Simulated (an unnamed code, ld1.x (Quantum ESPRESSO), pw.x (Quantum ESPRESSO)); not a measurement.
# From atom to crystal: TM potential for manganese

manganese, norm-conserving Troullier–Martins (Kleinman–Bylander form), made with ld1.x (Quantum ESPRESSO) 7.5 (PBE, scalar-relativistic). Core [Ar], reference 3d5 4s0 4p0 (charge +2). Waves: 4s (bound, empty): rc 1.95 bohr; 4p (bound, empty): rc 2.35 bohr; 3d (bound): rc 1.65 bohr. Local part: all-electron potential smoothed inside 1.90 bohr (lloc = -1). Core correction: a·sin(br)/r model core inside 1.05 bohr.

Atomic tests: cutoffs needed: 90 Ry and 140 Ry (the cutoffs (Ry, on a coarse ladder) from which the occupation-weighted sum of valence levels, in a spherical-Bessel basis at the reference potential, stays within 10 and 1 mRy of its value at 400 Ry); ghost test: ghost state, extra bound levels that the all-electron valence spectrum of the same l lacks: s at -9.3 eV; a true bound ghost makes a file unfit for plane-wave use (spherical-Bessel basis up to 400 Ry, 20 bohr box); largest excitation error: -366 meV (all-electron minus pseudo) for 3d4 4s2 4p1, out of 7 test configurations.

Crystal test: diamond Mn in pw.x 7.5, no spin, 9³ k-points, Fermi–Dirac smearing 0.01 Ry, cutoffs 170/680 Ry. The reference is all-electron LAPW (unnamed code) with the same functional, mesh and smearing; V0 and B0 come from Birch–Murnaghan fits to the pressures at five volumes. Errors are pseudo minus all-electron; Δ is the rms difference of the E(V) curves that follow from these fits, minima aligned, over ±6 % about the mean V0. Mesh and smearing are coarse, so the numbers serve the comparison and aren't converged zero-temperature values; the lattice is a test structure that the element need not adopt. Spin polarisation and strong correlation are left out, which matters for this element.

| V (Å³/atom) | P all-electron (GPa) | P pseudo (GPa) |
| --- | --- | --- |
| 14.429 | 8.26 | 3.48 |
| 14.808 | 3.88 | -0.40 |
| 15.188 | 0.04 | -3.80 |
| 15.568 | -3.33 | -6.80 |
| 15.947 | -6.29 | -9.43 |

All-electron: a0 = 4.953 Å (V0 = 15.19 Å³/atom), B0 = 143.7 GPa.

Pseudopotential: mean pressure error (GPa): -3.90; a0 (Å): 4.907; a0 error (%): -0.94; B0 error (%): -0.3; Δ (meV/atom): 13.5. The largest radius (2.35 bohr) exceeds half the bond length (2.03 bohr), so the spheres overlap, which is one possible source of error among others. This is a poor potential for the solid. Note: ghost state, extra bound levels that the all-electron valence spectrum of the same l lacks: s at -9.3 eV. A true bound ghost makes a file unfit for plane-wave use. The logarithmic derivative shows an extra or strongly shifted pseudo pole above the reference energy (p near 0.88 Ry).

At the middle volume, how do free energy and pressure move when the wave cutoff is lowered (ecutrho kept at four times it)?

| cutoff (Ry) | shift of F (meV/atom) | shift of P (GPa) |
| --- | --- | --- |
| 76 | +421.9 | -35.37 |
| 102 | +13.2 | -0.10 |
| 136 | +8.1 | -0.10 |

The run at the middle volume (35 k-points, 11 iterations) took about 62 s on one core of a shared host (Neoverse-V2, 96 threads, 742 GiB, load 30).
